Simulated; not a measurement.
## Calculated electric field gradients for LiBeH3 at a changed volume

The cell is an entry of the Crystallography Open Database (COD; perhaps a calculated or model structure), relaxed with PBE at fixed cell and then changed (volume scaled by 1.06, ions relaxed).

```
CELL_PARAMETERS angstrom
4.62507 0.00000 0.00000
0.00000 6.42285 0.00000
0.00000 0.00000 4.49690
ATOMIC_POSITIONS crystal
Li 0.44850 0.75000 0.48966
Li 0.05150 0.25000 0.98966
Li 0.94850 0.75000 0.01034
Li 0.55150 0.25000 0.51034
Be 0.00000 0.00000 0.50000
Be 0.50000 0.00000 0.00000
Be 0.50000 0.50000 0.00000
Be 0.00000 0.50000 0.50000
H 0.70679 0.96318 0.29145
H 0.79321 0.03682 0.79145
H 0.20679 0.53682 0.20855
H 0.29321 0.46318 0.70855
H 0.29321 0.03682 0.70855
H 0.20679 0.96318 0.20855
H 0.79321 0.46318 0.79145
H 0.70679 0.53682 0.29145
H 0.98379 0.25000 0.42786
H 0.51621 0.75000 0.92786
H 0.48379 0.25000 0.07214
H 0.01621 0.75000 0.57214
```

Atom numbers follow the list; atoms alike are taken as one site, whose name carries the number of the first.

The numbers come from a DFT calculation (PBE, plane waves and PAW, scalar-relativistic, 420 eV cutoff, Γ-centred 6×5×6 k-points, Fermi–Dirac smearing 0.02 eV).

C_Q = eQV_zz/h, which is 24.18 MHz for Q = 1 b and V_zz = 10²¹ V/m²; η = (V_xx − V_yy)/V_zz. Directions are in the Cartesian axes of the cell vectors above, for the atom listed; none is given where the gradient is under 0.02 or η is above 0.95.

```csv
site,first atom,first shell,V_zz (10²¹ V/m²),η,"direction of V_zz (x, y, z)"
Li,1,8 H at 2.00–2.21 Å,0.032,0.84,0.71 0.00 0.71
Be,5,6 H at 1.64–1.67 Å,0.064,0.56,0.82 0.29 0.49
H9,9,"2 Be at 1.64–1.67 Å, 1 Li at 2.02 Å; also 3 Li at 2.17–2.79 Å",0.64,0.10,0.72 0.01 0.70
H17,17,"2 Be at 1.64 Å, 2 Li at 2.00–2.03 Å; also 2 Li at 2.55–2.65 Å",0.67,0.18,0.00 1.00 0.00
```

The relaxation (2 steps) took 38 s of wall time (38 s of CPU time) and 0.55 GiB at its peak, on 1 thread of AMD EPYC 7R43 64-Core Processor (Zen 3) (x86_64; 48 cores open to the job, memory cap 3.0 GiB, no GPU), a shared host with a load of 1.0 a core.
